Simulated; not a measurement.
The elements of this relaxed trial crystal are hidden behind letters.

```
lattice vectors (Å)
   3.0933    0.0000    0.0000
   0.0000    1.9850    4.8021
   0.0000   -1.9850    4.8021
fractional positions
X 0.0000 0.1010 0.1010
X 0.5000 0.7818 0.7818
Z 0.0000 0.6612 0.6612
Z 0.5000 0.9739 0.9739
Z 0.5000 0.2422 0.2422
```

Method: DFT PBE, scalar-relativistic, plane waves, PAW. Cutoff 420 eV, Γ-centred 10×8×8 mesh (5-atom cell), Gaussian smearing of 0.02 eV, no spin polarisation.

```
Space group                               : Amm2 (No. 38)
Conventional cell                         : a = 3.093 Å, b = 3.970 Å, c = 9.604 Å
Volume per atom                           : 11.79 Å³
Density                                   : 5.28 g/cm³
Energy over the elements                  : −1.759 eV/atom
Gap on the 10×8×8 mesh of the 5-atom cell : 2.10 eV
```

Energies are uncorrected and count from the elements' standard states at the same level.

Question: X is a p-block element of period 4 and Z is a p-block element of period 2. Which elements are they?

Answer: X = Ga, Z = O, so the formula is Ga2O3. Density times volume gives a mean mass of 5.28 × 11.79/1.6605 = 37.5 u per atom, and this set has 37.5 u. Around Ga on its first site lie 6 O at 1.97–2.07 Å; Ga on its second site has 5 O at 1.85–2.02 Å; O on its first site has 2 Ga at 1.93 Å and 2 Ga at 2.07 Å; 2 more sites not described. Other sets within the hints have nearly the same mass, so mass alone doesn't settle it; this one was computed.

Kohn–Sham gaps at this level usually fall short of measured ones. A later test with randomly moved atoms came back to the same energy, though modes that don't fit the test's cell weren't probed.

Wall-clock times with 5 atoms in the input, where recorded: PBE single point (2 runs), 3.2 to 14 s each; PBE cell relaxation (3 runs), 9.8 to 99 s each. They ran on one thread of Intel Xeon 6975P-C (Granite Rapids). Launch command: `dft run input.yaml --threads 1 --pin off --max-ram 2560MiB --backend cpu --events-out ev --progress --plain --runs-dir out`. Each time covers all that its run computed. The hosts were shared, so the times are rough. The program was a development build.
